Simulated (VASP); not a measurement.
# Bi: relaxed cell and band gap, by functional

Bi, R-3m (no. 166), 2 atoms in the cell.

| Functional | Volume (Å³/atom) | Change from the starting volume (fraction) | Gap, path and mesh (eV) |
|---|---|---|---|
| B88 + LYP (libxc) | 41.79 | 0.192 | 0.00 |
| APBE (libxc) | 37.57 | 0.071 | 0.00 |
| PBEint (libxc) | 34.76 | -0.009 | 0.00 |
| HTBS (libxc) | 34.41 | -0.019 | 0.00 |
| B86 with PBE correlation (libxc) | 37.71 | 0.075 | 0.00 |

## Input of the first row

INCAR.step1:
```
PREC = Accurate
ENCUT = 600
EDIFF = 1E-7
ISMEAR = 1
SIGMA = 0.1
LREAL = False
LASPH = True
GGA_COMPAT = False
ALGO = Normal
NELM = 150
ISIF = 3
LWAVE = False
LCHARG = False
GGA = LIBXC
LIBXC1 = GGA_X_B88
LIBXC2 = GGA_C_LYP
IBRION = 2
EDIFFG = -0.005
NSW = 60
```

INCAR.step2, as INCAR.step1 but for:
```
- NSW = 60
+ NSW = 40
```

INCAR.step3, as INCAR.step2 but for:
```
- ISIF = 3
- IBRION = 2
- EDIFFG = -0.005
- NSW = 40
+ ISIF = 2
+ NBANDS = 22
```

KPOINTS:
```
k-points
0
Gamma
  7 7 7
```

KPOINTS_OPT:
```
path GLB1,BZGX,QFP1Z,LP
8
line-mode
reciprocal
 0.0000000000  0.0000000000  0.0000000000  G
 0.5000000000  0.0000000000  0.0000000000  L

 0.5000000000  0.0000000000  0.0000000000  L
 0.5000000000  0.2403434496 -0.2403434496  B1

 0.7596565504  0.5000000000  0.2403434496  B
 0.5000000000  0.5000000000  0.5000000000  Z

 0.5000000000  0.5000000000  0.5000000000  Z
 0.0000000000  0.0000000000  0.0000000000  G

 0.0000000000  0.0000000000  0.0000000000  G
 0.3701717248  0.0000000000 -0.3701717248  X

 0.6298282752  0.3701717248  0.0000000000  Q
 0.5000000000  0.5000000000  0.0000000000  F

 0.5000000000  0.5000000000  0.0000000000  F
 0.6298282752  0.6298282752  0.2403434496  P1

 0.6298282752  0.6298282752  0.2403434496  P1
 0.5000000000  0.5000000000  0.5000000000  Z

 0.5000000000  0.0000000000  0.0000000000  L
 0.7596565504  0.3701717248  0.3701717248  P
```

POSCAR.step1:
```
Bi
1.0
    2.2675000000      1.3091417354      3.9380000000
   -2.2675000000      1.3091417354      3.9380000000
    0.0000000000     -2.6182834708      3.9380000000
Bi
2
Direct
    0.7660000000      0.7660000000      0.7660000000
    0.2340000000      0.2340000000      0.2340000000
```

Commands (each step's output is kept before the next begins):
```
cat potpaw_PBE.64/Bi_d/POTCAR > POTCAR
cp INCAR.step1 INCAR
cp POSCAR.step1 POSCAR
mpirun -np 1 vasp_std > vasp.out
cp CONTCAR POSCAR
rm WAVECAR CHG
cp INCAR.step2 INCAR
mpirun -np 1 vasp_std > vasp.out
cp CONTCAR POSCAR
rm WAVECAR CHG
cp INCAR.step3 INCAR
mpirun -np 1 vasp_std > vasp.out
```

Changes of the last row against the first:
```
(all steps)
- LIBXC1 = GGA_X_B88
- LIBXC2 = GGA_C_LYP
+ LIBXC1 = GGA_X_B86
+ LIBXC2 = GGA_C_PBE
```

VASP 6.6.1 took 1327 s on 1 core (Intel Xeon Platinum 8259CL @ 2.50GHz (Skylake/Cascade Lake)), a shared host.
